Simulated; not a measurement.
LaScN₂ as one 8-atom ordering (Pmn2_1) on the wurtzite lattice, relaxed with r2SCAN. It is orthorhombic, Pmn2_1 (No. 31); a = 3.755 Å, b = 6.767 Å, c = 5.504 Å in the conventional setting, 17.48 Å³ an atom. Around Sc lie 4 N at 2.09–2.17 Å; around La lie 4 N at 2.38–2.56 Å; around N lie 3 Sc at 2.09–2.17 Å and 1 La at 2.47 Å; around N lie 1 Sc at 2.12 Å and 3 La at 2.38–2.56 Å.

```cif
data_structure
_symmetry_space_group_name_H-M 'P 1'
_symmetry_Int_Tables_number 1
_cell_length_a 3.7550
_cell_length_b 6.7674
_cell_length_c 5.5036
_cell_angle_alpha 90.000
_cell_angle_beta 90.000
_cell_angle_gamma 90.000
_cell_volume 139.86
loop_
_atom_site_label
_atom_site_type_symbol
_atom_site_fract_x
_atom_site_fract_y
_atom_site_fract_z
_atom_site_occupancy
Sc1 Sc 0.00000 0.08500 0.02505 1
La1 La 0.50000 0.61117 0.01953 1
Sc2 Sc 0.50000 0.91500 0.52505 1
La2 La 0.00000 0.38883 0.51953 1
N1 N 0.00000 0.03917 0.65036 1
N2 N 0.50000 0.60203 0.55506 1
N3 N 0.50000 0.96083 0.15036 1
N4 N 0.00000 0.39797 0.05506 1
```

4 runs of the program on this cell differ in the functional (and in the settings that go with it). Levels are in eV from each run's valence top; v1 is the last filled band, c1 the first empty one.

Run A, mean stress -0.9 GPa (compression positive):

| point | v5 | v3 | v1 | c1 | c2 | c3 |
| --- | --- | --- | --- | --- | --- | --- |
| Γ | -1.18 | -0.62 | -0.33 | 3.10 | 3.70 | 3.72 |
| X | -0.97 | -0.86 | -0.55 | 2.85 | 2.85 | 4.22 |
| S | -1.00 | -0.80 | -0.04 | 2.82 | 2.82 | 4.37 |
| Y | -1.26 | -0.90 | -0.49 | 3.05 | 3.74 | 4.44 |
| Z | -1.97 | -1.09 | -0.97 | 3.66 | 3.66 | 5.26 |
| U | -1.26 | -1.00 | -0.89 | 3.99 | 3.99 | 4.65 |

Run B, mean stress -0.8 GPa (compression positive):

| point | v5 | v3 | v1 | c1 | c2 | c3 |
| --- | --- | --- | --- | --- | --- | --- |
| Γ | -1.18 | -0.63 | -0.31 | 3.80 | 4.44 | 4.44 |
| X | -0.98 | -0.86 | -0.56 | 3.58 | 3.58 | 4.95 |
| S | -1.01 | -0.79 | -0.04 | 3.54 | 3.54 | 5.10 |
| Y | -1.27 | -0.89 | -0.50 | 3.78 | 4.46 | 5.18 |
| Z | -1.99 | -1.10 | -0.98 | 4.38 | 4.38 | 6.00 |
| U | -1.28 | -1.01 | -0.90 | 4.71 | 4.71 | 5.39 |

Run C, mean stress 0.0 GPa (compression positive):

| point | v5 | v3 | v1 | c1 | c2 | c3 |
| --- | --- | --- | --- | --- | --- | --- |
| Γ | -1.14 | -0.55 | -0.39 | 2.44 | 2.85 | 2.89 |
| X | -0.87 | -0.83 | -0.47 | 2.20 | 2.20 | 3.31 |
| S | -0.89 | -0.75 | -0.03 | 2.15 | 2.15 | 3.51 |
| Y | -1.18 | -0.92 | -0.42 | 2.36 | 2.87 | 3.39 |
| Z | -1.84 | -1.02 | -0.89 | 2.78 | 2.78 | 3.96 |
| U | -1.17 | -0.94 | -0.80 | 3.22 | 3.22 | 3.70 |

Run D, mean stress +0.9 GPa (compression positive):

| point | v5 | v3 | v1 | c1 | c2 | c3 |
| --- | --- | --- | --- | --- | --- | --- |
| Γ | -1.10 | -0.50 | -0.37 | 2.07 | 2.52 | 2.54 |
| X | -0.83 | -0.82 | -0.44 | 1.90 | 1.90 | 2.93 |
| S | -0.84 | -0.73 | -0.04 | 1.86 | 1.86 | 3.14 |
| Y | -1.13 | -0.87 | -0.41 | 2.04 | 2.50 | 3.00 |
| Z | -1.75 | -0.98 | -0.84 | 2.44 | 2.44 | 3.48 |
| U | -1.13 | -0.90 | -0.77 | 2.88 | 2.88 | 3.32 |

Problem. Match the runs to PBE, r2SCAN, HSE06, PBE0.

Solution. A is HSE06, B is PBE0, C is r2SCAN, D is PBE. In order of the gap: PBE 1.63, r2SCAN 1.92, HSE06 2.56, PBE0 3.28 eV. The stress vanishes for r2SCAN, which relaxed the cell.

(Calculated; spin-unpolarised; the phase may be known or hypothetical.)

Spin-orbit coupling is left out.

The stress of a hybrid is loosely converged in these runs.

The meshes of the hybrids are coarse, so their gaps aren't converged to the digits shown.

Wall times with 8 atoms in the input: PBE band structure, 24 s; r2SCAN single point, 34 s; r2SCAN relaxation, 1.8 min; PBE relaxation, 2 min; HSE06 single point, 2.5 min; PBE0 single point, 2.7 min. They ran on 4 threads of Arm Neoverse V1. Launch command: `dft run input.yaml --threads 4 --pin off --max-ram 6451MiB --backend cpu --events-out ev --progress --plain --runs-dir out`. Each time covers all that its run computed. The hosts were shared, so the times are rough. The program was a development build.
